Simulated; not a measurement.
# Orderings of Be3Te2Se on the zinc blende lattice

Method: DFT PBE, scalar-relativistic, plane waves, PAW. Settings: cutoff 420 eV, Γ-centred meshes spaced at most about 0.3 Å⁻¹ (2π included), Gaussian smearing. No spin polarisation.

All energies are static (0 K, no zero-point motion). Each row is a relaxed arrangement of Te and Se on shared sites of the zinc blende type. The column n gives the unlike atoms among the 12 nearest shared sites, averaged over those sites; energies count from the lowest row.

| row | space group | source | atoms | n (of 12) | V (Å³/atom) | gap on mesh (eV) | ΔE (meV/atom) |
| --- | --- | --- | --- | --- | --- | --- | --- |
| 1 | P3m1 (No. 156) | invented | 6 | 4.00 | 20.93 | 1.88 | 13.1 |
| 2 | I-4m2 (No. 119) | invented | 6 | 5.33 | 20.87 | 2.04 | ? |
| 3 | Imm2 (No. 44) | invented | 6 | 6.67 | 20.85 | 1.95 | 0.0 |

The cell of row 2:

```cif
data_structure
_symmetry_space_group_name_H-M 'I-4m2'
_symmetry_Int_Tables_number 119
_cell_length_a 3.8983
_cell_length_b 3.8983
_cell_length_c 16.4840
_cell_angle_alpha 90.000
_cell_angle_beta 90.000
_cell_angle_gamma 90.000
_cell_volume 250.50
loop_
_atom_site_label
_atom_site_type_symbol
_atom_site_symmetry_multiplicity
_atom_site_Wyckoff_symbol
_atom_site_fract_x
_atom_site_fract_y
_atom_site_fract_z
_atom_site_occupancy
Be1 Be 2 c 0.00000 0.50000 0.25000 1
Be2 Be 4 f 0.50000 0.00000 0.07460 1
Te1 Te 4 e 0.50000 0.50000 0.16253 1
Se1 Se 2 a 0.00000 0.00000 0.00000 1
```

Q: Take rows 1 and 3 to fix a model with nearest pairs alone, and estimate the missing value.

A: The slope is (0.0 − 13.1)/(6.67 − 4.00) = -4.91 meV/atom for each unlike neighbour. At n = 5.33 that gives 13.1 + (-4.91) × (5.33 − 4.00) = 6.6 meV/atom. The computed value is 7.5 meV/atom, so the model is off by -0.9. For this one row the model comes near; strain from unlike sizes and farther pairs are left out.

Spin–orbit coupling, which can matter for Te, is left out. Kohn–Sham gaps at this level usually fall short of measured ones. The missing spin–orbit coupling can work the other way here. Only small cells were tried; in real samples the shared sites are often disordered. Some types were kept out of the candidates beforehand, so the set may lack a known form.
